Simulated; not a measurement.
Start of a relaxation of Al2BSb3:

```
Al B Sb
1.0
     3.93491    0.00000    0.00000
    -1.96745    3.40773    0.00000
     0.00000    0.00000    9.63852
Al B Sb
2 1 3
Direct
  0.00000 0.00000 0.75000
  0.66667 0.33333 0.08333
  0.33333 0.66667 0.41667
  0.00000 0.00000 0.00000
  0.33333 0.66667 0.66667
  0.66667 0.33333 0.33333
```

These are results of DFT PBE, scalar-relativistic, plane waves, PAW, not measurements. Cutoff 420 eV, Gaussian smearing, Γ-centred meshes. Cell and atoms relax first on a coarse mesh and then on a finer one. In between, the cell is made exact in the group found at 0.06 Å. In metals the finer mesh still leaves noise of several meV/atom or more. The steps can't lower the symmetry of their start. No spin polarisation.

A guess keeps its type if space group and coordination stay and the shape of the cell changes little (axis ratios within about 15 %, angles within 6°); the volume may change.

**Question.** Does it keep its structure type, or change into something else?

**Answer.** It keeps its type. The symmetry stays P3m1 (No. 156). The volume per atom grows by 21.8 %, from 21.5 to 26.2 Å³. The shortest distance goes from 2.41 Å (Al–Sb and B–Sb) to 2.30 Å (B–Sb). The ratio c/a of the conventional cell changes by a factor of 1.02. Counting neighbours within 15 % of an atom's shortest distance, the start has Al 4, B 4, Sb 4 and the end Al 4, B 4, Sb 4.

The last run used a 12×12×4 mesh (in the run's order of axes) for its 6-atom cell and Gaussian smearing of 0.10 eV. These runs have no spin–orbit coupling, which can matter for Sb. Symmetry constrained the relaxation, so the result can be a saddle point. Another cell of Al2BSb3 relaxed alike, in Cmc2_1, lies 91 meV/atom lower, so this cell isn't the stable form at this level.

Wall-clock times, where recorded: PBE single point (6 atoms), 4.9 s; PBE cell relaxation (3 runs, 6 to 12 atoms), 35 s to 4.9 min each. They ran on one thread of Intel Xeon Platinum 8259CL (Skylake/Cascade Lake). Launch command: `dft run input.yaml --threads 1 --pin off --max-ram 2560MiB --backend cpu --events-out ev --progress --plain --runs-dir out`. The times give a sense of scale, and aren't a controlled comparison. The hosts were shared, and the program was a development build.
